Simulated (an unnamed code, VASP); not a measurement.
# Ga2AsP: VASP beside the unnamed code, part 2 of 2

One calculation is typed for both programs; each brings its own data sets. How far apart do they land? The cell is taken from a series of runs on this material, whose earlier steps may have relaxed, scaled, displaced or heated it; both programs get it as it stands.

VASP 6.6.1 and the unnamed code.

So far. Step 2 (VASP: single point, PBEsol, spin-orbit coupling): The run ends at a pressure of 0.04 GPa, with forces up to 0.019 eV/Å.

## 3. The unnamed code: single point, PBEsol, spin-orbit coupling

Level of this step: the unnamed code beside VASP: Kohn-Sham DFT, plane waves, PBEsol, spin-orbit coupling (unnamed code).

The unnamed code runs on its PAW fully relativistic soft_1 files.

The same cell, functional, mesh and smearing now go to the unnamed code, which takes its cutoff from its data sets.

Input file input.yaml:

```yaml
crystal:
  lattice:
    - [3.9263224714, 0.0, 0.0]
    - [0.0, 3.9263224714, 0.0]
    - [0.0, 0.0, 16.615640584]
  atoms:
    - { symbol: Ga, position: [0.0, 0.0, 0.040071429] }
    - { symbol: As, position: [0.5, 0.0, 0.1265144175] }
    - { symbol: Ga, position: [0.5, 0.5, 0.2128309859] }
    - { symbol: As, position: [0.0, 0.5, 0.2992888568] }
    - { symbol: Ga, position: [0.0, 0.0, 0.3857467277] }
    - { symbol: As, position: [0.5, 0.0, 0.4720632962] }
    - { symbol: Ga, position: [0.5, 0.5, 0.5585062846] }
    - { symbol: P, position: [0.0, 0.5, 0.6387463484] }
    - { symbol: Ga, position: [0.0, 0.0, 0.7190849933] }
    - { symbol: P, position: [0.5, 0.0, 0.7992888568] }
    - { symbol: Ga, position: [0.5, 0.5, 0.8794927203] }
    - { symbol: P, position: [0.0, 0.5, 0.9598313652] }
kpoints:
  mp_grid: { grid: [6, 6, 2] }
  band_path:
    path:
      - [0.0, 0.0, 0.0]
      - [0.0, 0.5, 0.0]
      - [0.5, 0.5, 0.0]
      - [0.0, 0.0, 0.5]
      - [0.0, 0.5, 0.5]
      - [0.5, 0.5, 0.5]
    npoints: 1
hamiltonian:
  xc: pbesol
  pseudopotentials: { kind: paw_fr, paw: { folder: soft_1 }, xc_functional: pbe }
scf:
  occupations: { method: fermi_dirac, width: 0.02 }
  n_extra_bands: 16
magnetization:
  noncollinear: true
  spin_orbit: true
output:
  eigenvalues: true
  forces: true
  stress: true
```

Run with:

```bash
$ dft run input.yaml --threads 8 --pin off --max-ram 17510MiB --backend cpu --events-out ev --progress --plain --runs-dir out
```

Numbers of over 12 decimals in the logs are rounded to 6 here.

Output:

```text
scf.n_extra_bands = 16 over 138 filled bands (N_el = 138.0): the run solves 154 bands
Engine: dft, aarch64-unknown-linux-gnu
Pseudopotentials: kind: paw_fr
Pseudopotential: Ga, paw, valence charge 13, recommended cutoff 420 eV (normal), soft_1/Ga.paw
Pseudopotential: As, paw, valence charge 15, recommended cutoff 420 eV (normal), soft_1/As.paw
Pseudopotential: P, paw, valence charge 5, recommended cutoff 420 eV (normal), soft_1/P.paw
Functional definition: PBEsol
  exchange = pbesol_x
  correlation = pbesol_c
non-collinear run that drives no moment, with spin-orbit: no starting moment large enough to seed its density (crystal.atoms[].spin), no starting occupations that ask for one, no magnetisation constraint and no magnetic field, so the semilocal B_xc is pinned to zero
Crystal: 12 atoms, lattice volume = 256.147 Å³
Basis set: ecut = 420 eV, 5071 PW (Γ), exchange–correlation on 54×54×240 points (8 copies of the dense FFT grid, shifted against one another)
Bands: 154, of which v1, the nominal top of the filled ones, is band 138 counted from 1 (137 counted from 0)
Symmetry: 8 space group operations + 8 with time reversal
Magnetic group: BNS 115.284 (UNI 944), of the structure as read, at distance tolerance 6.4e-5 Å
k-points: 20 of 72
Projection manifold: j_resolved (fully-relativistic pseudo-atomic orbitals)
Non-local potential: Ga, projectors of the file, resolved by j, l = 0: 2, l = 1: 4, l = 2: 6, l = 3: 2
Non-local potential: As, projectors of the file, resolved by j, l = 0: 2, l = 1: 4, l = 2: 6, l = 3: 2
Non-local potential: P, projectors of the file, resolved by j, l = 0: 2, l = 1: 4, l = 2: 2
PAW form: soft (Blöchl's): semilocal exchange-correlation on the pseudo side does not see the compensation charge
PAW frozen core: Ga, regenerated for the run's functional, and the local potential with it (the file was generated under x = pbe(κ = 0.804, μ = 0.219515), c = pbe(β = 0.066725))
PAW frozen core: As, regenerated for the run's functional, and the local potential with it (the file was generated under x = pbe(κ = 0.804, μ = 0.219515), c = pbe(β = 0.066725))
PAW frozen core: P, regenerated for the run's functional, and the local potential with it (the file was generated under x = pbe(κ = 0.804, μ = 0.219515), c = pbe(β = 0.066725))
PAW one-centre angular grid: Ga, 590 points (default); XC on 64 Gauss nodes
PAW one-centre angular grid: As, 590 points (default); XC on 96 Gauss nodes
PAW one-centre angular grid: P, 110 points (default); XC on 64 Gauss nodes
Initial density: superposition of atomic densities (chi_scale 0.1, normalization cell, long waves kept (reshape's long-wave potential 0.73 eV rms))
Initial wavefunctions: pseudopotential atomic-orbital guess
Functional: x = pbesol(κ = 0.804, μ = 0.123457), c = pbesol(β = 0.046)
SCF iter   1: F=—  HF=-39124.853204 eV  |F-HF|=—  |Δ(HF+E_count)|=         —  Δρ=4.48e-2  dr2=7.95e0  dr2_m=0.00e0 (ungated)  ethr=3.10e-3  |M|=0.00e0 ∫|m|=0.00e0 μB  |m|>n=0.0e0 m-floor=0.0e0 τ_xc=0.0e0  β_m=0.30  ⟨swp⟩=6.8  Hψ=14927  notcnv=0  defer=6
preconditioner: auto → Resta (q_TF=auto, 2.461 Å⁻¹)  ε∞=4.3  [insulator: Δε(μ)=0.078 eV  Ē_g=13.198 eV  σ=0.020 eV  W_gap=0.60  n_scr=68 (ndim 8)  ℏωp=24.1 eV  f_vac=0.000  D(μ)=1.04/eV (n_scr^D=4)  ε∞_Penn≈4.3]
spin=Noncollinear: Resta preconditioning applied to the charge; magnetization (m_x, m_y, m_z) channels mix plain (no charge-response kernel on spin).
SCF iter   2: F=—  HF=-39123.989728 eV  |F-HF|=—  |Δ(HF+E_count)|=   8.63e-1  Δρ=3.28e-2  dr2=2.35e0  dr2_m=0.00e0 (ungated)  ethr=3.10e-3  |M|=0.00e0 ∫|m|=0.00e0 μB  |m|>n=0.0e0 m-floor=0.0e0 τ_xc=0.0e0  β_m=0.53  ⟨swp⟩=2.2  Hψ=3841  notcnv=0  defer=144
SCF iter   3: F=—  HF=-39123.543874 eV  |F-HF|=—  |Δ(HF+E_count)|=   4.46e-1  Δρ=1.08e-2  dr2=2.83e-1  dr2_m=0.00e0 (ungated)  ethr=1.70e-3  |M|=0.00e0 ∫|m|=0.00e0 μB  |m|>n=0.0e0 m-floor=0.0e0 τ_xc=0.0e0  β_m=0.66  ⟨swp⟩=2.4  Hψ=3753  notcnv=0  defer=156
SCF iter   4: F=—  HF=-39123.490050 eV  |F-HF|=—  |Δ(HF+E_count)|=   5.38e-2  Δρ=2.35e-3  dr2=1.46e-2  dr2_m=0.00e0 (ungated)  ethr=2.05e-4  |M|=0.00e0 ∫|m|=0.00e0 μB  |m|>n=0.0e0 m-floor=0.0e0 τ_xc=0.0e0  β_m=0.66  ⟨swp⟩=4.0  Hψ=6451  notcnv=0  defer=156
SCF iter   5: F=—  HF=-39123.491118 eV  |F-HF|=—  |Δ(HF+E_count)|=   1.07e-3  Δρ=1.16e-3  dr2=4.29e-3  dr2_m=0.00e0 (ungated)  ethr=1.06e-5  |M|=0.00e0 ∫|m|=0.00e0 μB  |m|>n=0.0e0 m-floor=0.0e0 τ_xc=0.0e0  β_m=0.72  ⟨swp⟩=2.4  Hψ=5788  notcnv=0  defer=156
SCF iter   6: F=—  HF=-39123.492939 eV  |F-HF|=—  |Δ(HF+E_count)|=   1.82e-3  Δρ=4.71e-4  dr2=5.14e-4  dr2_m=0.00e0 (ungated)  ethr=3.11e-6  |M|=0.00e0 ∫|m|=0.00e0 μB  |m|>n=0.0e0 m-floor=0.0e0 τ_xc=0.0e0  β_m=0.72  ⟨swp⟩=2.0  Hψ=5248  notcnv=0  defer=156
[...]
greatest PAW one-centre occupation: 0.999 electrons in one spin orbital (limit 2), on the As atom at site 3 (counted from 0), in its partial waves of l = 2
NSCF: frozen V_eff on 6 k-points
SCF converged after 10 iterations
Magnetization: |M| = 0.0000 μB,  M = (+0.0000, +0.0000, +0.0000) μB
Absolute magnetization: 0.0000 μB (∫|m|)
  site 0: m = (+0.0000, +0.0000, +0.0000) μB, |m| = 0.0000 μB  (R = 0.98 Å)
  site 1: m = (+0.0000, +0.0000, +0.0000) μB, |m| = 0.0000 μB  (R = 1.00 Å)
  site 2: m = (+0.0000, +0.0000, +0.0000) μB, |m| = 0.0000 μB  (R = 1.00 Å)
  site 3: m = (+0.0000, +0.0000, +0.0000) μB, |m| = 0.0000 μB  (R = 1.00 Å)
  site 4: m = (+0.0000, +0.0000, +0.0000) μB, |m| = 0.0000 μB  (R = 1.00 Å)
  site 5: m = (+0.0000, +0.0000, +0.0000) μB, |m| = 0.0000 μB  (R = 1.00 Å)
  site 6: m = (+0.0000, +0.0000, +0.0000) μB, |m| = 0.0000 μB  (R = 0.98 Å)
  site 7: m = (+0.0000, +0.0000, +0.0000) μB, |m| = 0.0000 μB  (R = 0.98 Å)
  site 8: m = (+0.0000, +0.0000, +0.0000) μB, |m| = 0.0000 μB  (R = 0.98 Å)
  site 9: m = (+0.0000, +0.0000, +0.0000) μB, |m| = 0.0000 μB  (R = 0.98 Å)
  site 10: m = (+0.0000, +0.0000, +0.0000) μB, |m| = 0.0000 μB  (R = 0.98 Å)
  site 11: m = (+0.0000, +0.0000, +0.0000) μB, |m| = 0.0000 μB  (R = 0.98 Å)
Free energy (F): -39123.493392 eV
Harris-Foulkes:  -39123.493393 eV  (|F-HF|=9.39e-8)
Internal energy: -39123.493392 eV  (E = F + TS)
E sigma→0 (E₀):  -39123.493392 eV
Fermi energy:    8.058237 eV
--- Per-component energies (eV) ---
  E_band       = -1151.600772
  E_kinetic    = 1171.898426
  E_local      = -18778.514513  (includes V_loc(G=0)·N_el)
  E_nonlocal   = -1627.538872
  E_hartree    = 10817.160341
  E_xc         = -804.092060
  E_vxc        = -741.683221  (∫ρ·V_xc dr)
  E_paw        = -19259.850413  (= ΣΔE_a)
  E_vpaw       = -2810.090872  (= ΣTr[D̂ρ^β])
  E_aug_tail   = -0.001212  (compensation charges beyond the density's cutoff)
  E_ewald      = -10650.797134
  E_core_change = 8.242045  (= ΣΔE_core)
  E_smearing   = -0.000000  (= −TS)
  E_closure    = 0.000000  (closes the sum)
  Σ components = -39123.493392   (vs F -39123.493392, Δ=0.00e0)
--- Forces (eV/Å), atoms counted from 1 ---
  atom   1  Ga     0.00000000     0.00000000    -0.00054878
  atom   2  As     0.00000000     0.00000000     0.00056350
  atom   3  Ga    -0.00000000     0.00000000    -0.00007262
  atom   4  As     0.00000000     0.00000000     0.00000000
  atom   5  Ga     0.00000000     0.00000000     0.00007262
  atom   6  As     0.00000000     0.00000000    -0.00056350
  atom   7  Ga    -0.00000000     0.00000000     0.00054878
  atom   8  P      0.00000000     0.00000000    -0.00103164
  atom   9  Ga     0.00000000     0.00000000     0.00021665
  atom  10  P      0.00000000     0.00000000     0.00000000
  atom  11  Ga    -0.00000000     0.00000000    -0.00021665
  atom  12  P      0.00000000     0.00000000     0.00103164
  max |Σ_I F_I| component: 5.49e-25 eV/Å
--- Stress (GPa, compression-positive) ---
       -0.016359       0.000000       0.000000
        0.000000      -0.016359       0.000000
        0.000000       0.000000      -0.012440
  P = ⅓ Tr σ = -0.0151 GPa (-0.151 kbar)
--- Band table (eV; the first three rows and the last of 20) ---
  k-point 0: bands = [... 134 lower, 7.5383, 7.5383, 7.5854, 7.5854, 8.5293, 8.5293, 8.7448, 8.7448, ... 12 higher]
  k-point 1: bands = [... 134 lower, 7.2204, 7.2204, 7.3804, 7.3804, 8.6914, 8.6914, 8.7391, 8.7391, ... 12 higher]
  k-point 2: bands = [... 134 lower, 6.7595, 6.7597, 7.4081, 7.4120, 9.0485, 9.0497, 9.5095, 9.5102, ... 12 higher]
  k-point 19: bands = [... 134 lower, 4.5785, 4.5785, 4.6006, 4.6006, 9.3509, 9.3509, 9.3524, 9.3524, ... 12 higher]
```

It took 72 s on 8 threads of Arm Neoverse V2, shared host; peak memory 6.1 GiB.

## 4. Differences

Known differences besides the potentials themselves: spin-orbit coupling enters by fully relativistic files in the unnamed code and inside the spheres in VASP; the data sets hold 138 valence electrons in the unnamed code (on its PAW fully relativistic soft_1 files) and 108 in VASP; the cutoff is 420 eV in the unnamed code and 500 eV in VASP; the unnamed code makes its cores anew for this functional, VASP keeps those of its PBE data sets. Total energies have different zeros and are not compared.

The two programs side by side:

```
              quantity  unnamed  VASP  difference
        pressure (GPa)   -0.02   0.04       -0.05
gap on the k mesh (eV)   0.944  0.952      -0.009
```

The largest component of a force difference here is 19 meV/Å. A gap on the mesh is an upper bound, since the band edges may lie between its points.

## 5. Results

| Property | Result |
| --- | --- |
| difference in gap on the k mesh (single point, PBEsol, spin-orbit coupling) | -0.0086 eV |

What this shows: The difference in gap on the k mesh is -0.0086 eV (single point, PBEsol, spin-orbit coupling), within the 0.08 eV picked in this series as the mark of a large difference. The data sets hold unlike numbers of valence electrons (138 in the unnamed code and 108 in VASP), so part of the differences may come from the potentials. How closely two codes agree says nothing of how well the functional describes the real material.

[Lines on the potential files, build, host, timing and source positions are cut from VASP's logs without a mark.]

[Logs are printed without paths, hosts, clocks, repeated set-up lines and the standing remarks that a program may print on its own settings, such as how far it seeks lower states.]

[Hosts, paths, dates, database ids (printed as entryN), source tags and the programs' standing remarks are cut or masked in the printed files.]

[VASP runs that did not converge can be left out without a line of their own.]
